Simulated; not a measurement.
# Two self-consistent states of CoF2, rutile type

An SCF can end in more than one state. Here CoF2, rutile type, a borrowed structure type, volume estimated, is run from each state found earlier: which lies lowest, and what else changes?

Method: DFT, PBE, with U_eff = 2.67 eV on Co d, plane waves, PAW.

### 1 The system as given

Symmetry: P4_2/mnm, No. 136, tetragonal system. The conventional cell has a = 4.905 Å, b = 4.905 Å, c = 3.224 Å, α = 90.00°, β = 90.00°, γ = 90.00°. Around Co (site symmetry mmm) lie 6 F at 2.11 Å. Around F (site symmetry m2m) lie 3 Co at 2.11 Å.

Its coordinates follow in the input file.

The states: A, Co1 up, Co2 up (collinear spin); B, Co1 up, Co2 down (collinear spin). Each run reads its own saved solution as saved_state.

### 2 State A: the run

File input.yaml:

```yaml
crystal:
  lattice:
    - [4.90466024, 0.0, 0.0]
    - [0.0, 4.90466024, 0.0]
    - [0.0, 0.0, 3.22408663]
  atoms:
    - { symbol: Co, position: [0.0, 0.0, 0.0], spin: 3.0 }
    - { symbol: Co, position: [0.5, 0.5, 0.5], spin: 3.0 }
    - { symbol: F, position: [0.304, 0.304, 0.0] }
    - { symbol: F, position: [0.696, 0.696, 0.0] }
    - { symbol: F, position: [0.804, 0.196, 0.5] }
    - { symbol: F, position: [0.196, 0.804, 0.5] }
kpoints:
  mp_grid: { grid: [5, 5, 7], shift: [0, 0, 0] }
magnetization:
  spin_polarized: true
scf:
  occupations: { method: fermi_dirac }
  lower_state_search: "off"
  max_iter: 200
hamiltonian:
  pseudopotentials: { kind: paw }
  xc: pbe
  hubbard:
    projectors: all-electron-ortho-atomic
    sites: [{ species: Co, l: d, u_eff: 2.67 }]
basis:
  ecutwfc: 420
  fft_grid_basis: typed
output:
  forces: true
  stress: true
  eigenvalues: true
  bader: true
  populations: true
  elf: true
  write_potential: true
  volumetric_format: npy
  dos:
    e_range: [-12, 8]
    de: 0.05
    projected: { site_lists: { Co: [Co], F: [F] } }
checkpoint:
  read: saved_state
```

The log of the run, cut to the lines that bear on the results:

```text
Warning: checkpoint.read: basis.xc_grid differs: saved 1, current 2 (points along each axis for each point of the dense box; where the key is left out runs that use forces, runs that use the stress, dielectric runs by a finite field, finite-displacement phonons, runs of [...]
Warning: RAYON_NUM_THREADS=1 ignored (pool sized by the plan → 1); use --threads N
Co: projections on atomic orbitals take those of the free atom [Ne] 3s2 3p6 3d7 4s2, of charge +0.00 (hamiltonian.pseudopotentials.projection_atoms); the dataset's partial waves leave at most 1.4e-6 of an orbital's norm unspanned inside its sphere
F: projections on atomic orbitals take those of the free atom [He] 2s2 2p5, of charge +0.00 (hamiltonian.pseudopotentials.projection_atoms); the dataset's partial waves leave at most 1.6e-8 of an orbital's norm unspanned inside its sphere
[...]
Pseudopotentials: kind: paw
Pseudopotential: Co, paw, valence charge 17, recommended cutoff 420 eV (normal), Co.paw
Pseudopotential: F, paw, valence charge 7, recommended cutoff 420 eV (normal), F.paw
Functional definition: PBE
[...]
Crystal: 6 atoms, lattice volume = 77.558 Å³
Basis set: ecut = 420 eV, 1503 PW (Γ), exchange–correlation on 72×72×48 points (8 copies of the dense FFT grid, shifted against one another)
Bands: 41, of which v1, the nominal top of the filled ones, is band 31 counted from 1 (30 counted from 0)
Symmetry: 16 space group operations
Space group: P42/mnm (ITA 136), of the structure as read, at distance tolerance 4.3e-5 Å
[...]
Per-site moments (μB) at R_I (Å): [(2.649384858861463, 0.869804123592106), (2.64938485886146, 0.869804123592106), (0.08498062526150174, 0.869804123592106), (0.08498062526150188, 0.8698041235921061), (0.08498062526150155, 0.869804123592106), (0.08498062526150114, 0.869804123592106)]
Free energy (F): -13484.177607 eV
[...]
E sigma→0 (E₀):  -13484.177607 eV
Entropy (-TS):   -0.000001 eV (-0.000 meV/atom)
Fermi energy:    6.023408 eV
[...]
--- Forces (eV/Å), atoms counted from 1 ---
  atom   1  Co     0.00000000    -0.00000000     0.00000000
  atom   2  Co     0.00000000     0.00000000     0.00000000
  atom   3  F      0.06223728     0.06223728     0.00000000
  atom   4  F     -0.06223728    -0.06223728     0.00000000
  atom   5  F      0.06223728    -0.06223728     0.00000000
  atom   6  F     -0.06223728     0.06223728     0.00000000
[...]
--- Stress (GPa, compression-positive) ---
       -4.835853       0.000000       0.000000
        0.000000      -4.835853       0.000000
        0.000000       0.000000      -3.676871
  P = ⅓ Tr σ = -4.4495 GPa (-44.495 kbar)
--- Band table (eV; the first three rows and the last of 48) ---
[...]
Occupation matrices written to <dir>
--- Löwdin populations: 6 sites ---
  site symbol       q [e]    m [muB]
     0     Co     15.6017     2.7852
     1     Co     15.6017     2.7852
     2      F      7.6469     0.1032
     3      F      7.6469     0.1032
     4      F      7.6469     0.1032
     5      F      7.6469     0.1032
  spilling = 0.003373 (of n_electrons = 62.000000)
--- Bader charges: 6 sites ---
  site symbol  charge [e]  shift [e]    m [muB]
     0     Co      1.5064     0.0023     2.7902
     1     Co      1.5064     0.0023     2.7902
     2      F     -0.7532     0.0011     0.1049
     3      F     -0.7532     0.0011     0.1049
     4      F     -0.7532     0.0011     0.1049
     5      F     -0.7532     0.0011     0.1049
  estimated error of the sums over rays = 2.0e-4 e
```

Run time: 46 s. Hardware: 1 thread of an Arm CPU, shared host; peak memory 0.43 GiB.

### 3 What state A looks like

States per cell by energy window, from dos.tsv and pdos.tsv (tetrahedra; eV from the Fermi level):

| from | to | total | up | down | Co d | F p |
| --- | --- | --- | --- | --- | --- | --- |
| -8.0 | -7.0 | 0.81 | 0.79 | 0.02 | 0.24 | 0.51 |
| -7.0 | -6.0 | 5.69 | 4.06 | 1.62 | 1.61 | 3.76 |
| -6.0 | -5.0 | 8.02 | 4.58 | 3.44 | 2.15 | 5.65 |
| -5.0 | -4.0 | 7.21 | 2.53 | 4.68 | 1.28 | 5.84 |
| -4.0 | -3.0 | 8.25 | 6.02 | 2.24 | 3.46 | 4.72 |
| -3.0 | -2.0 | 3.60 | 3.40 | 0.20 | 1.96 | 1.58 |
| -2.0 | -1.0 | 4.43 | 0.62 | 3.80 | 3.65 | 0.75 |
| -1.0 | 0.0 | 0.00 | 0.00 | 0.00 | 0.00 | 0.00 |
| 0.0 | 1.0 | 0.00 | 0.00 | 0.00 | 0.00 | 0.00 |
| 1.0 | 2.0 | 2.16 | 0.00 | 2.16 | 2.08 | 0.07 |
| 2.0 | 3.0 | 3.90 | 0.06 | 3.84 | 3.39 | 0.32 |
| 3.0 | 4.0 | 0.33 | 0.20 | 0.13 | 0.03 | 0.04 |
| 4.0 | 5.0 | 0.55 | 0.29 | 0.26 | 0.01 | 0.07 |

On the mesh the valence top lies at -1.49 eV and the conduction bottom at 1.46 eV on this scale.

By element, from the tables in the log (a charge is positive for electrons lost): Löwdin charges also hold the electrons that the projection spills.

| element | atoms | Bader charge (e) | Bader volume (Å³) | Löwdin charge (e) | Bader moment, size (μB) |
| --- | --- | --- | --- | --- | --- |
| Co | 2 | +1.51 | 10.2 | +1.40 | 2.79 |
| F | 4 | -0.75 | 14.3 | -0.65 | 0.10 |

Löwdin charges rest on a small set of atomic orbitals that misses 0.3 % of the electrons, so they need not add up to the cell's charge and can differ from Bader's even in sign.

Occupation eigenvalues of the Hubbard shells:

| atom | shell | spin | eigenvalues |
| --- | --- | --- | --- |
| Co1 | d | up | 1.00 1.00 1.00 1.00 1.00 |
| Co1 | d | down | 0.03 0.09 0.09 1.00 1.00 |
| Co2 | d | up | 1.00 1.00 1.00 1.00 1.00 |
| Co2 | d | down | 0.03 0.09 0.09 1.00 1.00 |

The main site moments: Co1 up, Co2 up.

### 4 Run from state B

input.yaml, as its differences from that of step 2:

```diff
@@ -7,3 +7,3 @@
     - { symbol: Co, position: [0.0, 0.0, 0.0], spin: 3.0 }
-    - { symbol: Co, position: [0.5, 0.5, 0.5], spin: 3.0 }
+    - { symbol: Co, position: [0.5, 0.5, 0.5], spin: -3.0 }
     - { symbol: F, position: [0.304, 0.304, 0.0] }
@@ -14,2 +14,16 @@
   mp_grid: { grid: [5, 5, 7], shift: [0, 0, 0] }
+  band_path:
+    path:
+      - [0.0, 0.0, 0.0]
+      - [0.0, 0.5, 0.0]
+      - [0.5, 0.5, 0.0]
+      - [0.0, 0.0, 0.0]
+      - [0.0, 0.0, 0.5]
+      - [0.0, 0.5, 0.5]
+      - [0.5, 0.5, 0.5]
+      - [0.0, 0.0, 0.5]
+      - [0.0, 0.5, 0.0]
+      - [0.0, 0.5, 0.5]
+      - [0.5, 0.5, 0.0]
+    npoints: 6
 magnetization:
```

The log of the run, cut to the lines that bear on the results:

```text
Warning: checkpoint.read: basis.xc_grid differs: saved 1, current 2 (points along each axis for each point of the dense box; where the key is left out runs that use forces, runs that use the stress, dielectric runs by a finite field, finite-displacement phonons, runs of [...]
Warning: RAYON_NUM_THREADS=1 ignored (pool sized by the plan → 1); use --threads N
Co: projections on atomic orbitals take those of the free atom [Ne] 3s2 3p6 3d7 4s2, of charge +0.00 (hamiltonian.pseudopotentials.projection_atoms); the dataset's partial waves leave at most 1.4e-6 of an orbital's norm unspanned inside its sphere
F: projections on atomic orbitals take those of the free atom [He] 2s2 2p5, of charge +0.00 (hamiltonian.pseudopotentials.projection_atoms); the dataset's partial waves leave at most 1.6e-8 of an orbital's norm unspanned inside its sphere
[...]
[... 2 set-up lines as earlier in the session ...]
[...]
  atom   4  F     -0.05340664    -0.05340664     0.00000000
  atom   5  F      0.05340577    -0.05340577     0.00000000
  atom   6  F     -0.05340577     0.05340577     0.00000000
[...]
--- Stress (GPa, compression-positive) ---
       -4.964152      -0.000057       0.000000
       -0.000057      -4.964152       0.000000
        0.000000       0.000000      -4.125473
  P = ⅓ Tr σ = -4.6846 GPa (-46.846 kbar)
--- Band table (eV; the first three rows and the last of 72) ---
[...]
Occupation matrices written to <dir>
--- Löwdin populations: 6 sites ---
  site symbol       q [e]    m [muB]
     0     Co     15.6072     2.7657
     1     Co     15.6072    -2.7657
     2      F      7.6445    -0.0322
     3      F      7.6445    -0.0322
     4      F      7.6445     0.0322
     5      F      7.6445     0.0322
  spilling = 0.003350 (of n_electrons = 62.000000)
--- Bader charges: 6 sites ---
  site symbol  charge [e]  shift [e]    m [muB]
     0     Co      1.5023     0.0023     2.7648
     1     Co      1.5023     0.0023    -2.7648
     2      F     -0.7512     0.0011    -0.0288
     3      F     -0.7512     0.0011    -0.0288
     4      F     -0.7512     0.0011     0.0288
     5      F     -0.7512     0.0011     0.0288
  estimated error of the sums over rays = 1.9e-4 e
```

It took 62 s on 1 thread of an Arm CPU, shared host; peak memory 0.58 GiB.

### 5 What state B looks like

Counts of states in windows (eV from the Fermi level; tetrahedra), total and projected:

| from | to | total | up | down | Co d | F p |
| --- | --- | --- | --- | --- | --- | --- |
| -8.0 | -7.0 | 0.65 | 0.33 | 0.33 | 0.15 | 0.44 |
| -7.0 | -6.0 | 6.44 | 3.22 | 3.22 | 1.86 | 4.24 |
| -6.0 | -5.0 | 8.20 | 4.10 | 4.10 | 2.15 | 5.84 |
| -5.0 | -4.0 | 6.60 | 3.30 | 3.30 | 0.92 | 5.61 |
| -4.0 | -3.0 | 7.65 | 3.82 | 3.83 | 3.43 | 4.16 |
| -3.0 | -2.0 | 4.50 | 2.25 | 2.25 | 2.51 | 1.92 |
| -2.0 | -1.0 | 3.96 | 1.98 | 1.98 | 3.33 | 0.59 |
| -1.0 | 0.0 | 0.00 | 0.00 | 0.00 | 0.00 | 0.00 |
| 0.0 | 1.0 | 0.00 | 0.00 | 0.00 | 0.00 | 0.00 |
| 1.0 | 2.0 | 2.00 | 1.00 | 1.00 | 1.93 | 0.06 |
| 2.0 | 3.0 | 4.06 | 2.03 | 2.03 | 3.51 | 0.34 |
| 3.0 | 4.0 | 0.33 | 0.17 | 0.17 | 0.04 | 0.04 |
| 4.0 | 5.0 | 0.57 | 0.29 | 0.29 | 0.02 | 0.07 |

On the mesh the valence top lies at -1.53 eV and the conduction bottom at 1.51 eV on this scale.

By element, from the tables in the log (a charge is positive for electrons lost): Löwdin charges also hold the electrons that the projection spills.

| element | atoms | Bader charge (e) | Bader volume (Å³) | Löwdin charge (e) | Bader moment, size (μB) |
| --- | --- | --- | --- | --- | --- |
| Co | 2 | +1.50 | 10.2 | +1.39 | 2.76 |
| F | 4 | -0.75 | 14.3 | -0.64 | 0.03 |

Löwdin charges rest on a small set of atomic orbitals that misses 0.3 % of the electrons, so they need not add up to the cell's charge and can differ from Bader's even in sign.

Occupation eigenvalues of the Hubbard shells:

| atom | shell | spin | eigenvalues |
| --- | --- | --- | --- |
| Co1 | d | up | 1.00 1.00 1.00 1.00 1.00 |
| Co1 | d | down | 0.03 0.09 0.10 1.00 1.00 |
| Co2 | d | up | 0.03 0.09 0.10 1.00 1.00 |
| Co2 | d | down | 1.00 1.00 1.00 1.00 1.00 |

The main site moments: Co1 up, Co2 down.

### 6 Results

| state | free energy (meV/atom) | largest site moment (μB) | size of the net moment (μB/cell) | gap (eV) | pressure (GPa) | largest force (eV/Å) | SCF cycles |
| --- | --- | --- | --- | --- | --- | --- | --- |
| A | 6.1 | 2.65 | 6.00 | 2.95 | -4.4 | 0.09 | 8 |
| B | 0.0 | 2.63 | 0.00 | 3.03 | -4.7 | 0.08 | 12 |

**Reading.** State B lies lowest, 6.1 meV per atom under state A. Gaps that take in a band path and gaps read on the mesh alone aren't sampled alike. Every run converged, so convergence alone does not show that a state is the lowest.

Limits of this run: gaps of Fe, Co and Ni magnets can come out low on these datasets.
